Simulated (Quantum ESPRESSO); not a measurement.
# ZnS/Si(110) interfaces: a series in the in-plane cubic lattice constant, part 3 of 10

What law, if any, do the results for ZnS/Si(110) interfaces follow against the in-plane cubic lattice constant?

Quantum ESPRESSO 7.5; plane-wave DFT, PBE, GBRV ultrasoft pseudopotentials.

So far. Step 2 (Variable-cell relaxation, 5.41 Å):  The last row is no step: it is a fresh SCF in the final cell with a new plane-wave basis, +1 meV from the row before.

**5. Variable-cell relaxation, 5.41 Å**

System of this step: Si, held at a = 5.41 Å in the (110) plane. Symmetry: Imma, No. 74, orthorhombic system. Conventional cell: a = 3.825 Å, b = 3.901 Å, c = 5.410 Å, α = 90.00°, β = 90.00°, γ = 90.00°. Nearest to Si lie 4 Si at 2.34 to 2.37 Å.

Input file m0.relax.in:

```
&control
  prefix = 'm0.relax'
  outdir = './out'
  pseudo_dir = './pseudo'
  nstep = 70
  forc_conv_thr = 0.0004
  calculation = 'vc-relax'
/
&system
  ibrav = 0
  nat = 4
  ntyp = 1
  ecutwfc = 48
  ecutrho = 240
  occupations = 'smearing'
  smearing = 'fd'
  degauss = 0.002
/
&electrons
  conv_thr = 1e-09
  mixing_beta = 0.4
  electron_maxstep = 120
/
&ions
/
&cell
  cell_dofree = 'z'
  press_conv_thr = 0.4
/
ATOMIC_SPECIES
  Si  28.0850  si_pbe_v1.uspp.F.UPF
CELL_PARAMETERS angstrom
  5.41000000000000 0.00000000000000 0.00000000000000
  0.00000000000000 3.82544768621922 0.00000000000000
  0.00000000000000 0.00000000000000 3.90080900563774
ATOMIC_POSITIONS crystal
  Si  0.000000000000 0.000000000000 0.000000000000
  Si  0.250000000000 0.500000000000 0.000000000000
  Si  0.500000000000 0.500000000000 0.500000000000
  Si  0.750000000000 0.000000000000 0.500000000000
K_POINTS automatic
  3 4 4 0 0 0
```

Run with:

```
OMP_NUM_THREADS=1 mpirun -n 4 pw.x -nk 2 -in m0.relax.in > m0.relax.out
```

Output:

```text
[banner, memory and clock lines left out]
Program PWSCF v.7.5 starts

          URL

     Found identity + ( -0.5000 -0.5000  0.5000) symmetry
     This is a supercell, fractional translations are disabled
     Message from routine setup:
     using ibrav=0 with symmetry is DISCOURAGED, use correct ibrav instead

     bravais-lattice index     =            0
     lattice parameter (alat)  =      10.2234  a.u.
     unit-cell volume          =     544.7921 (a.u.)^3
     number of atoms/cell      =            4
     number of atomic types    =            1
     number of electrons       =        16.00
     number of Kohn-Sham states=           12
     kinetic-energy cutoff     =      48.0000  Ry
     charge density cutoff     =     240.0000  Ry
     scf convergence threshold =      1.0E-09
     mixing beta               =       0.4000
     number of iterations used =            8  plain     mixing
     energy convergence thresh.=      1.0E-04
     force convergence thresh. =      4.0E-04
     press convergence thresh. =      4.0E-01
     Exchange-correlation= SLA  PW   PBE  PBE
                           (   1   4   3   4   0   0   0)
     nstep                     =           70

     celldm(1)=  10.223418  celldm(2)=   0.000000  celldm(3)=   0.000000
     celldm(4)=   0.000000  celldm(5)=   0.000000  celldm(6)=   0.000000

     crystal axes: (cart. coord. in units of alat)
               a(1) = (   1.000000   0.000000   0.000000 )
               a(2) = (   0.000000   0.707107   0.000000 )
               a(3) = (   0.000000   0.000000   0.721037 )

     reciprocal axes: (cart. coord. in units 2 pi/alat)
               b(1) = (  1.000000  0.000000  0.000000 )
               b(2) = (  0.000000  1.414214  0.000000 )
               b(3) = (  0.000000  0.000000  1.386892 )

     PseudoPot. # 1 for Si read from file:
     ./pseudo/si_pbe_v1.uspp.F.UPF
     Pseudo is Ultrasoft + core correction, Zval =  4.0
     Generated by new atomic code, or converted to UPF format
     Using radial grid of  899 points,  6 beta functions with:
                l(1) =   0
                l(2) =   0
                l(3) =   1
                l(4) =   1
                l(5) =   2
                l(6) =   2
     Q(r) pseudized with  8 coefficients,  rinner =    0.900   0.900   0.900
                                                       0.900   0.900

     atomic species   valence    mass     pseudopotential
     Si                4.00    28.08500     Si( 1.00)

      4 Sym. Ops. (no inversion) found

   Cartesian axes

     site n.     atom                  positions (alat units)
         1        Si     tau(   1) = (   0.0000000   0.0000000   0.0000000  )
         2        Si     tau(   2) = (   0.2500000   0.3535534   0.0000000  )
         3        Si     tau(   3) = (   0.5000000   0.3535534   0.3605184  )
         4        Si     tau(   4) = (   0.7500000   0.0000000   0.3605184  )

     number of k points=    18  Fermi-Dirac smearing, width (Ry)=  0.0020
                       cart. coord. in units 2pi/alat
        k(    1) = (   0.0000000   0.0000000   0.0000000), wk =   0.0416667
        k(    2) = (   0.0000000   0.0000000   0.3467229), wk =   0.0833333
        k(    3) = (   0.0000000   0.0000000  -0.6934459), wk =   0.0416667
        k(    4) = (   0.0000000   0.3535534   0.0000000), wk =   0.0833333
        k(    5) = (   0.0000000   0.3535534   0.3467229), wk =   0.1666667
        k(    6) = (   0.0000000   0.3535534  -0.6934459), wk =   0.0833333
        k(    7) = (   0.0000000  -0.7071068   0.0000000), wk =   0.0416667
        k(    8) = (   0.0000000  -0.7071068   0.3467229), wk =   0.0833333
        k(    9) = (   0.0000000  -0.7071068  -0.6934459), wk =   0.0416667
        k(   10) = (   0.3333333   0.0000000   0.0000000), wk =   0.0833333
        k(   11) = (   0.3333333   0.0000000   0.3467229), wk =   0.1666667
        k(   12) = (   0.3333333   0.0000000  -0.6934459), wk =   0.0833333
        k(   13) = (   0.3333333   0.3535534   0.0000000), wk =   0.1666667
        k(   14) = (   0.3333333   0.3535534   0.3467229), wk =   0.3333333
        k(   15) = (   0.3333333   0.3535534  -0.6934459), wk =   0.1666667
        k(   16) = (   0.3333333  -0.7071068   0.0000000), wk =   0.0833333
        k(   17) = (   0.3333333  -0.7071068   0.3467229), wk =   0.1666667
        k(   18) = (   0.3333333  -0.7071068  -0.6934459), wk =   0.0833333

     Dense  grid:    34265 G-vectors     FFT dimensions: (  54,  36,  40)

     Smooth grid:    24471 G-vectors     FFT dimensions: (  45,  32,  36)

     Initial potential from superposition of free atoms

     starting charge      15.9973, renormalised to      16.0000
     Starting wfcs are   16 randomized atomic wfcs

     per-process dynamical memory:    20.2 Mb

     Self-consistent Calculation

     iteration #  1     ecut=    48.00 Ry     beta= 0.40
     Davidson diagonalization with overlap
     ethr =  1.00E-02,  avg # of iterations =  3.2

     Threshold (ethr) on eigenvalues was too large:
     Diagonalizing with lowered threshold

     Davidson diagonalization with overlap
     ethr =  6.69E-04,  avg # of iterations =  1.3

     total energy              =     -38.38004231 Ry
     estimated scf accuracy    <       0.11404190 Ry

     iteration #  2     ecut=    48.00 Ry     beta= 0.40
     Davidson diagonalization with overlap
     ethr =  7.13E-04,  avg # of iterations =  1.0

     total energy              =     -38.37486528 Ry
     estimated scf accuracy    <       0.03303737 Ry

     iteration #  3     ecut=    48.00 Ry     beta= 0.40
     Davidson diagonalization with overlap
     ethr =  2.06E-04,  avg # of iterations =  2.7

     total energy              =     -38.37667455 Ry
     estimated scf accuracy    <       0.00048615 Ry

     iteration #  4     ecut=    48.00 Ry     beta= 0.40
     Davidson diagonalization with overlap
     ethr =  3.04E-06,  avg # of iterations =  5.4

     total energy              =     -38.37688619 Ry
     estimated scf accuracy    <       0.00001323 Ry

     iteration #  5     ecut=    48.00 Ry     beta= 0.40
     Davidson diagonalization with overlap
     ethr =  8.27E-08,  avg # of iterations =  4.5

     total energy              =     -38.37689789 Ry
     estimated scf accuracy    <       0.00000045 Ry

     iteration #  6     ecut=    48.00 Ry     beta= 0.40
     Davidson diagonalization with overlap
     ethr =  2.80E-09,  avg # of iterations =  3.1

     total energy              =     -38.37689806 Ry
     estimated scf accuracy    <       0.00000005 Ry

     iteration #  7     ecut=    48.00 Ry     beta= 0.40
[...]
k(   15) = (   0.3333333   0.3535534  -0.6933446), wk =   0.1666667
        k(   16) = (   0.3333333  -0.7071068   0.0000000), wk =   0.0833333
        k(   17) = (   0.3333333  -0.7071068   0.3466723), wk =   0.1666667
        k(   18) = (   0.3333333  -0.7071068  -0.6933446), wk =   0.0833333

     Dense  grid:    34265 G-vectors     FFT dimensions: (  54,  36,  40)

     Smooth grid:    24475 G-vectors     FFT dimensions: (  45,  32,  36)

     Initial potential from superposition of free atoms

     starting charge      15.9973, renormalised to      16.0000
     Starting wfcs are   16 randomized atomic wfcs

     per-process dynamical memory:    45.2 Mb

     Self-consistent Calculation

     iteration #  1     ecut=    48.00 Ry     beta= 0.40
     Davidson diagonalization with overlap
     c_bands:  1 eigenvalues not converged
     ethr =  1.00E-06,  avg # of iterations = 14.6

     total energy              =     -38.38057064 Ry
     estimated scf accuracy    <       0.11610295 Ry

     iteration #  2     ecut=    48.00 Ry     beta= 0.40
     Davidson diagonalization with overlap
     ethr =  7.26E-04,  avg # of iterations =  1.0

     total energy              =     -38.37533468 Ry
     estimated scf accuracy    <       0.03273429 Ry

     iteration #  3     ecut=    48.00 Ry     beta= 0.40
     Davidson diagonalization with overlap
     ethr =  2.05E-04,  avg # of iterations =  1.0

     total energy              =     -38.37695185 Ry
     estimated scf accuracy    <       0.00047067 Ry

     iteration #  4     ecut=    48.00 Ry     beta= 0.40
     Davidson diagonalization with overlap
     ethr =  2.94E-06,  avg # of iterations =  3.4

     total energy              =     -38.37708652 Ry
     estimated scf accuracy    <       0.00000282 Ry

     iteration #  5     ecut=    48.00 Ry     beta= 0.40
     Davidson diagonalization with overlap
     ethr =  1.77E-08,  avg # of iterations =  3.7

     total energy              =     -38.37708979 Ry
     estimated scf accuracy    <       0.00000067 Ry

     iteration #  6     ecut=    48.00 Ry     beta= 0.40
     Davidson diagonalization with overlap
     ethr =  4.21E-09,  avg # of iterations =  2.0

     total energy              =     -38.37708992 Ry
     estimated scf accuracy    <       0.00000005 Ry

     iteration #  7     ecut=    48.00 Ry     beta= 0.40
     Davidson diagonalization with overlap
     ethr =  3.23E-10,  avg # of iterations =  2.9

     total energy              =     -38.37708994 Ry
     estimated scf accuracy    <       0.00000002 Ry

     iteration #  8     ecut=    48.00 Ry     beta= 0.40
     Davidson diagonalization with overlap
     ethr =  1.39E-10,  avg # of iterations =  1.9

     total energy              =     -38.37708994 Ry
     estimated scf accuracy    <          1.6E-10 Ry

     iteration #  9     ecut=    48.00 Ry     beta= 0.40
     Davidson diagonalization with overlap
     ethr =  9.80E-13,  avg # of iterations =  4.7

     total energy              =     -38.37708994 Ry
     estimated scf accuracy    <          8.0E-11 Ry

     iteration # 10     ecut=    48.00 Ry     beta= 0.40
     Davidson diagonalization with overlap
     ethr =  4.97E-13,  avg # of iterations =  2.1

     End of self-consistent calculation

          k = 0.0000 0.0000 0.0000 (  3033 PWs)   bands (ev):

    -5.7838  -1.6716  -1.5923   3.1177   3.3670   6.0150   6.1632   6.1873
     6.6541   6.9397   8.5850   8.6052

          k = 0.0000 0.0000 0.3467 (  3054 PWs)   bands (ev):

    -5.2625  -2.1396  -1.0204   1.8302   3.3889   3.7780   4.4980   5.8706
     7.4140   9.2364   9.3446   9.5487

          k = 0.0000 0.0000-0.6933 (  3076 PWs)   bands (ev):

    -3.8101  -3.8101   0.6734   0.6734   2.4179   2.4179   4.8389   4.8389
     8.6110   8.6110  10.9559  10.9559

          k = 0.0000 0.3536 0.0000 (  3050 PWs)   bands (ev):

    -5.2377  -2.0054  -1.0772   1.8924   3.4972   3.5520   4.5822   5.7216
     7.1525   8.9463   9.1517   9.4769

          k = 0.0000 0.3536 0.3467 (  3052 PWs)   bands (ev):

    -4.7151  -1.5582  -1.4461   2.2844   2.3248   2.5811   4.2543   4.2754
     7.2870   9.2522  10.2142  10.4680

          k = 0.0000 0.3536-0.6933 (  3056 PWs)   bands (ev):

    -3.2553  -3.2553   0.1896   0.1896   2.8120   2.8120   3.3842   3.3842
     8.1164   8.1164   8.8434   8.8434

          k = 0.0000-0.7071 0.0000 (  3056 PWs)   bands (ev):

    -3.7163  -3.7163   0.6820   0.6820   2.4517   2.4517   4.6691   4.6691
     8.4008   8.4008  10.8345  10.8345

          k = 0.0000-0.7071 0.3467 (  3060 PWs)   bands (ev):

    -3.1860  -3.1860   0.1397   0.1397   2.8239   2.8239   3.3868   3.3868
     8.0727   8.0727   8.7273   8.7273

          k = 0.0000-0.7071-0.6933 (  3080 PWs)   bands (ev):

    -1.6872  -1.6872  -1.6872  -1.6872   3.3143   3.3143   3.3143   3.3143
     6.8745   6.8745   6.8745   6.8745

          k = 0.3333 0.0000 0.0000 (  3064 PWs)   bands (ev):

    -5.2978  -3.8734   1.1618   3.5581   3.8008   4.1121   4.8002   5.0182
     6.7915   7.7838   8.1229  10.3992

          k = 0.3333 0.0000 0.3467 (  3058 PWs)   bands (ev):

    -4.8031  -3.5094   0.0642   1.6606   3.1682   4.1630   5.1535   5.3206
     7.9346   8.2519   9.4300   9.9310

          k = 0.3333 0.0000-0.6933 (  3044 PWs)   bands (ev):

    -3.6052  -3.6052  -0.5442  -0.5442   4.3121   4.3121   4.9350   4.9350
     8.2647   8.2647   9.5600   9.5600

          k = 0.3333 0.3536 0.0000 (  3056 PWs)   bands (ev):

    -4.7765  -3.4698   0.1566   1.7870   3.1454   3.9448   4.9650   5.2570
     7.7268   8.0929   9.5450   9.7970

          k = 0.3333 0.3536 0.3467 (  3064 PWs)   bands (ev):

    -4.2771  -3.0649  -0.0875   1.4315   1.9870   3.0402   4.0963   4.8672
     8.6537   9.3718   9.5208  10.6191

          k = 0.3333 0.3536-0.6933 (  3068 PWs)   bands (ev):

    -3.0579  -3.0579  -0.4357  -0.4357   2.6368   2.6368   4.0441   4.0441
     7.9943   7.9943  11.0073  11.0073

          k = 0.3333-0.7071 0.0000 (  3050 PWs)   bands (ev):

    -3.5084  -3.5084  -0.5129  -0.5129   4.2851   4.2851   4.7673   4.7673
     8.0185   8.0185   9.5465   9.5474

          k = 0.3333-0.7071 0.3467 (  3060 PWs)   bands (ev):

    -2.9862  -2.9862  -0.4488  -0.4488   2.6010   2.6010   3.9966   3.9966
     7.9789   7.9789  10.9408  10.9408

          k = 0.3333-0.7071-0.6933 (  3076 PWs)   bands (ev):

    -1.5657  -1.5657  -1.5657  -1.5657   2.5103   2.5103   2.5103   2.5103
     8.9311   8.9311   8.9311   8.9311

     the Fermi energy is     6.4252 ev

!    total energy              =     -38.37708994 Ry
     estimated scf accuracy    <          2.7E-13 Ry
     smearing contrib. (-TS)   =      -0.00000037 Ry
     internal energy E=F+TS    =     -38.37708957 Ry

     The total energy is F=E-TS. E is the sum of the following terms:
     one-electron contribution =      10.09354332 Ry
     hartree contribution      =       2.26170863 Ry
     xc contribution           =     -17.22954357 Ry
     ewald contribution        =     -33.50279795 Ry

     convergence has been achieved in  10 iterations

     Forces acting on atoms (cartesian axes, Ry/au):

     atom    1 type  1   force =     0.00000377    0.00000000    0.00000000
     atom    2 type  1   force =    -0.00000377    0.00000000    0.00000000
     atom    3 type  1   force =     0.00000377    0.00000000    0.00000000
     atom    4 type  1   force =    -0.00000377    0.00000000    0.00000000

     Total force =     0.000008     Total SCF correction =     0.000000

     Computing stress (Cartesian axis) and pressure

          total   stress  (Ry/bohr**3)                   (kbar)     P=       13.29
   0.00006409   0.00000000   0.00000000            9.43        0.00        0.00
   0.00000000   0.00020681   0.00000000            0.00       30.42        0.00
   0.00000000   0.00000000   0.00000004            0.00        0.00        0.01

     XML data file, charge density, pseudopotentials, collected wavefunctions

                                        0.00s GPU  (    1689 calls)
```

Run time: 20 s. Hardware: 4 MPI ranks of Arm Neoverse V1, shared host; peak memory 0.32 GiB; 80 s of CPU time.

Relaxation path:

```tsv
step	energy less that of the first step (eV)	largest force (eV/Å)	volume (Å³)
1	0.0000	0.1866	80.73
2	-0.0021	0.0768	80.66
3	-0.0026	0.0047	80.66
4	-0.0026	0.0007	80.68
5	-0.0026	0.0003	80.72
6	-0.0026	0.0001	80.74
7	-0.0026	0.0001	80.74
```

```tsv
cell as run	before	after	change
a (Å)	5.410	5.410	+0.0 %
b (Å)	3.825	3.825	-0.0 %
c (Å)	3.901	3.901	+0.0 %
volume (Å³/atom)	20.18	20.19	+0.0 %
```

Final coordinates:

```cif
data_structure
_symmetry_space_group_name_H-M 'P 1'
_symmetry_Int_Tables_number 1
_cell_length_a 5.4100
_cell_length_b 3.8254
_cell_length_c 3.9014
_cell_angle_alpha 90.000
_cell_angle_beta 90.000
_cell_angle_gamma 90.000
_cell_volume 80.74
loop_
_atom_site_label
_atom_site_type_symbol
_atom_site_fract_x
_atom_site_fract_y
_atom_site_fract_z
_atom_site_occupancy
Si1 Si 0.99870 0.00000 0.00000 1
Si2 Si 0.25130 0.50000 0.00000 1
Si3 Si 0.49870 0.50000 0.50000 1
Si4 Si 0.75130 0.00000 0.50000 1
```

 The last row is no step: it is a fresh SCF in the final cell with a new plane-wave basis, +0 meV from the row before.

This step gave:

```
free energy  : -522.1469 eV
Fermi energy : 6.425 eV
```

[end of part 3 of 10]

[Logs are printed without paths, hosts, clocks, repeated set-up lines and the standing remarks that a program may print on its own settings, such as how far it seeks lower states.]

[Hosts, paths, dates, database ids (printed as entryN), source tags and the programs' standing remarks are cut or masked in the printed files.]

[Maps of the electrostatic potential energy from the unnamed code leave out the sawtooth potential of an applied field or a dipole correction, so their vacuum need not be flat; planar profiles and work functions include it.]
